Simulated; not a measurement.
## Two states of TiTe

```xyz
4
Lattice="5.8622 2.9311 2.9311 2.9311 5.8622 2.9311 2.9311 2.9311 5.8622" Properties=species:S:1:pos:R:3 pbc="T T T"
Ti    0.0000    0.0000    0.0000
Ti    5.8622    5.8622    5.8622
Te    2.9311    2.9311    2.9311
Te    8.7933    8.7933    8.7933
```

Single point with PBE. Cutoff 420 eV, PAW datasets, 5×5×5 Γ-centred k mesh, fermi-dirac filling (width 0.1 eV).

State A: Ti1 up, Ti2 up (collinear spin). State B: Ti1 up, Ti2 down (collinear spin).

**Question.** Compare the two self-consistent states.

**Answer.** State B is lower by 34.7 meV an atom at zero smearing; in free energy at this smearing B lies -29.9 meV an atom from A.

```
state  free energy (meV/atom)  largest moment in a small sphere (μB)  net moment (μB/cell)  gap on mesh (eV)  pressure (GPa)  largest force (eV/Å)
    A                    29.9                                   1.40                  3.33             metal            -3.4                  0.00
    B                     0.0                                   1.40                  0.00             metal            -3.4                  0.00
```

Origin: a known structure type with other elements, at an estimated volume, so it need not be a known compound. Caveats: the k mesh is coarse if the cell is a metal.

Of two timed runs behind this (inputs of 4 atoms), the shorter took 32 s of wall time and the longer 34 s, on one thread (processor not recorded). The program was a development build.
